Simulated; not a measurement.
**InGaAs2: a single-point run**

Aim: a sound single-point run of InGaAs2. The structure is shown as the input types it. The cell is built on a prototype (ordering on zincblende) and needn't be the phase found in nature.

Computed with an electronic-structure code (density functional or hybrid calculation with the settings of its input, plane waves (as first typed), unless a step's input says otherwise).

3 further runs of the same task are left out: 3 that didn't finish.

### Step 1. The structure to begin with

The structure is trigonal, space group R3m (No. 160). Conventional cell: a = 4.166 Å, b = 4.166 Å, c = 20.455 Å, α = 90.00°, β = 90.00°, γ = 120.00°. Ga (site symmetry 3m) is surrounded by 4 As at 2.45 to 2.52 Å. In (site symmetry 3m) has 4 As at 2.59 to 2.64 Å as nearest neighbours. As (site symmetry 3m) is surrounded by 3 Ga at 2.52 Å and 1 In at 2.64 Å. As (site symmetry 3m) has 1 Ga at 2.45 Å and 3 In at 2.59 Å as nearest neighbours.

Structure file:

```cif
data_structure
_symmetry_space_group_name_H-M 'P 1'
_symmetry_Int_Tables_number 1
_cell_length_a 7.2300
_cell_length_b 7.2300
_cell_length_c 7.2300
_cell_angle_alpha 33.487
_cell_angle_beta 33.487
_cell_angle_gamma 33.487
_cell_volume 102.47
loop_
_atom_site_label
_atom_site_type_symbol
_atom_site_fract_x
_atom_site_fract_y
_atom_site_fract_z
_atom_site_occupancy
Ga1 Ga 0.99989 0.99989 0.99989 1
In1 In 0.49951 0.49951 0.49951 1
As1 As 0.37033 0.37033 0.37033 1
As2 As 0.88027 0.88027 0.88027 1
```

### Step 2. Input and run

Contents of input.yaml:

```yaml
crystal:
  lattice:
    - [2.0828439992, 1.2025305436, 6.8182496381]
    - [-2.0828439992, 1.2025305436, 6.8182496381]
    - [0.0, -2.4050610872, 6.8182496381]
  atoms:
    - { symbol: Ga, position: [0.9998853149, -0.0001146851, -0.0001146851] }
    - { symbol: In, position: [0.4995097793, 0.4995097793, 0.4995097793] }
    - { symbol: As, position: [0.3703333143, 0.3703333143, 0.3703333143] }
    - { symbol: As, position: [0.8802715915, 0.8802715915, 0.8802715915] }
kpoints:
  mp_grid: { grid: [6, 6, 6] }
hamiltonian:
  xc: pbesol
scf:
  occupations: { method: fermi_dirac, width: 0.02 }
  n_extra_bands: 5
  max_iter: 83
output:
  forces: true
  stress: true
  eigenvalues: true
basis:
  ecutwfc: 120
```

The run is started by

```bash
$ dft run input.yaml --threads 4 --pin off --max-ram 3686MiB --backend cpu --events-out ev --progress --plain --runs-dir out
```

**Question.** How will this run end, and is anything wrong with its input?

This run ends as converged, with warnings (cutoff below recommended). It gives a pressure of -72 GPa and a largest force of 4.2 eV/Å, which is large.

Look at the input: basis.ecutwfc is 120. The cutoff lies far under what these potentials need. The potentials' recommended cutoff is 420 eV.

Run again and compare: delete basis.ecutwfc (the default then holds).

Run times: of two timed runs behind this (inputs of 4 atoms), the shorter took 1.2 s of wall time and the longer 4.5 s, on 4 threads of Arm Neoverse V1. Of these: PBEsol single point, 4.5 s. The hosts were shared with other jobs. The program was a development build.
